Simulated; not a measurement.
Theory: DFT PBE, scalar-relativistic, plane waves, PAW. All cells share a 420 eV cutoff and Γ-centred k meshes spaced about 0.3 Å⁻¹ or finer (0.25 for metals, 2π included). No spin polarisation.

A search over trial structures of TaF₄ gave this relaxed cell.

Space group Pbam (No. 55). a = 5.601 Å, b = 10.796 Å, c = 2.858 Å, α = 90.00°, β = 90.00°, γ = 90.00°
```json
{"atom": "Ta", "site": "2a", "symmetry": "..2/m", "x": "0.0000", "y": "0.0000", "z": "0.0000"}
{"atom": "F", "site": "4g", "symmetry": "..m", "x": "0.7759", "y": "0.4014", "z": "0.0000"}
{"atom": "F", "site": "4h", "symmetry": "..m", "x": "0.6556", "y": "0.6173", "z": "0.5000"}
```

Q: Is it a true minimum?

A: As far as tested, yes. The phonons at Γ show no imaginary mode. (Phonon run: 6×4×10 k mesh, Gaussian smearing of 0.10 eV.) After random moves of the atoms it relaxes back. Other q points weren't tested. Around Ta lie 2 F at 1.88 Å, 4 F at 2.10 Å and 2 Ta at 2.86 Å; F on its first site has 1 Ta at 1.88 Å; around F on its second site lie 2 Ta at 2.10 Å.

No dispersion correction is applied, so the spacing and binding between layers, chains or molecules are poorly described. These runs have no spin–orbit coupling, which can matter for Ta. Phonons of metals hang on the k mesh and the smearing.

Wall-clock times, where recorded: PBE cell relaxation (10 atoms), 68 s on one thread; PBE phonon run, 4 min on 3 threads. They ran on Arm Neoverse V2. Launch command of the longer: `dft run input.yaml --threads 3 --pin off --max-ram 7680MiB --backend cpu --events-out ev --progress --plain --runs-dir out`. This isn't a like-for-like benchmark. The hosts were shared, and the program was a development build.
